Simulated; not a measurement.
Polymorphs of Ca3ZrN3

These are results of DFT PBE, scalar-relativistic, plane waves, PAW, not measurements. All cells share a 420 eV cutoff and Γ-centred k meshes spaced at most about 0.3 Å⁻¹ (about 0.25 or finer for metals, 2π included). No spin polarisation.

Formation energies are uncorrected and refer to the elements' standard structures at the same level (N₂ as a molecule).

These are static total energies at zero pressure. Only the structures computed here compete, so a lower one can exist. A magnetic state wasn't ruled out in cells without spin, among them Pm-3m, P3m1.

Invented guesses were relaxed alike, and ends that match in structure were merged. ΔE counts from the first row. Coordination counts N atoms around Ca and Zr (those within 1.25 times the shortest such distance or 1.15 times the sum of covalent radii; a plus sign parts nearer from farther groups). The ends were matched against large subsets of the Crystallography Open Database and the Materials Project, so a missing match doesn't prove that a structure is unreported.

| # | reached from | type and space group | atoms | Å³/atom | coordination | ΔE (meV/atom) | gap on mesh (eV) | in databases |
| --- | --- | --- | --- | --- | --- | --- | --- | --- |
| 1 | random cell | Pm-3m (No. 221) | 7 | 15.7 | Ca 4, Zr 6 | 0 | 0.00 | no match |
| 2 | a cell proposed by chemical analogy | P6_3/m (No. 176) | 14 | 19.5 | Ca 4, Zr 3 | 45 | 0.00 | no match |
| 3 | random cell | P3m1 (No. 156) | 7 | 17.3 | Ca 4, Zr 3+3 | 170 | 0.00 | no match |

The lowest: Space group Pm-3m (No. 221), cubic, a = 4.795 Å. Around Ca lie 4 N at 2.40 Å, 4 Zr at 3.39 Å and 8 Ca at 3.39 Å; around Zr lie 6 N at 2.40 Å and 12 Ca at 3.39 Å; N has 2 Zr at 2.40 Å and 4 Ca at 2.40 Å. Its energy over the elements is −0.99 eV/atom. It lies below the elements, which doesn't yet make it stable against other compounds or structures. An observed structure of this formula, if there is one, may be missing.

```cif
data_structure
_symmetry_space_group_name_H-M 'Pm-3m'
_symmetry_Int_Tables_number 221
_cell_length_a 4.7948
_cell_length_b 4.7948
_cell_length_c 4.7948
_cell_angle_alpha 90.000
_cell_angle_beta 90.000
_cell_angle_gamma 90.000
_cell_volume 110.24
loop_
_atom_site_label
_atom_site_type_symbol
_atom_site_symmetry_multiplicity
_atom_site_Wyckoff_symbol
_atom_site_fract_x
_atom_site_fract_y
_atom_site_fract_z
_atom_site_occupancy
Ca1 Ca 3 c 0.00000 0.50000 0.50000 1
Zr1 Zr 1 a 0.00000 0.00000 0.00000 1
N1 N 3 d 0.50000 0.00000 0.00000 1
```

The second: Space group P6_3/m (No. 176), hexagonal, a = 7.946 Å, c = 4.980 Å. Around Ca lie 4 N at 2.39–2.51 Å, 4 Ca at 3.36 Å, 2 Zr at 3.43 Å and 1 Zr at 3.76 Å; around Zr lie 3 N at 2.06 Å, 6 Ca at 3.43 Å and 3 Ca at 3.76 Å; N is surrounded by 1 Zr at 2.06 Å and 4 Ca at 2.39–2.51 Å. Counting N atoms around Ca and Zr, the first has Ca 4, Zr 6 and the second has Ca 4, Zr 3. Cells relaxed within their symmetry can be saddle points.

```cif
data_structure
_symmetry_space_group_name_H-M 'P6_3/m'
_symmetry_Int_Tables_number 176
_cell_length_a 7.9459
_cell_length_b 7.9459
_cell_length_c 4.9804
_cell_angle_alpha 90.000
_cell_angle_beta 90.000
_cell_angle_gamma 120.000
_cell_volume 272.32
loop_
_atom_site_label
_atom_site_type_symbol
_atom_site_symmetry_multiplicity
_atom_site_Wyckoff_symbol
_atom_site_fract_x
_atom_site_fract_y
_atom_site_fract_z
_atom_site_occupancy
Ca1 Ca 6 h 0.67392 0.81004 0.75000 1
Zr1 Zr 2 c 0.66667 0.33333 0.75000 1
N1 N 6 h 0.36935 0.21100 0.75000 1
```

Some candidate types were left out of the draw beforehand, so a known form may be missing.
